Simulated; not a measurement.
# MoSe2: from a first guess to the relaxed fluorite type

First guess:

```yaml
crystal:
  lattice:
    - [0.00000, 2.91621, 2.91621]
    - [2.91621, 0.00000, 2.91621]
    - [2.91621, 2.91621, 0.00000]
  atoms:
    - { symbol: Mo, position: [0.00000, 0.00000, 0.00000] }
    - { symbol: Se, position: [0.25000, 0.25000, 0.25000] }
    - { symbol: Se, position: [0.75000, 0.75000, 0.75000] }
```

All numbers below come from an electronic-structure code, DFT, PBE, PAW with the program's default frozen-core files, scalar-relativistic.

Cell and atoms relax within the symmetry of the start on a 10×10×10 k mesh with 0.05 eV Fermi–Dirac smearing.

The start is built from a prototype, known or not as a phase of this compound; the cutoff is 420 eV.

Q: What is the pressure of the first guess?

A: 31.1 GPa.

Q: What does it relax to?

A: a = 6.198 Å, b = 6.198 Å, c = 6.198 Å, α = 90.00°, β = 90.00°, γ = 90.00° (conventional cell), 19.84 Å³ per atom:
```cif
data_structure
_symmetry_space_group_name_H-M 'Fm-3m'
_symmetry_Int_Tables_number 225
_cell_length_a 6.1979
_cell_length_b 6.1979
_cell_length_c 6.1979
_cell_angle_alpha 90.000
_cell_angle_beta 90.000
_cell_angle_gamma 90.000
_cell_volume 238.08
loop_
_atom_site_label
_atom_site_type_symbol
_atom_site_symmetry_multiplicity
_atom_site_Wyckoff_symbol
_atom_site_fract_x
_atom_site_fract_y
_atom_site_fract_z
_atom_site_occupancy
Mo1 Mo 4 a 0.00000 0.00000 0.00000 1
Se1 Se 8 c 0.25000 0.75000 0.75000 1
```

Q: How much energy does the relaxation release?

A: 273 meV/atom.

Cost: the run behind this (3 atoms in its input) took 20 s of wall time on one thread of Arm Neoverse V1. The command was `dft run input.yaml --threads 1 --pin off --max-ram 3072MiB --backend cpu --events-out ev --progress --plain --runs-dir out`. The host was shared, and the program was a development build.
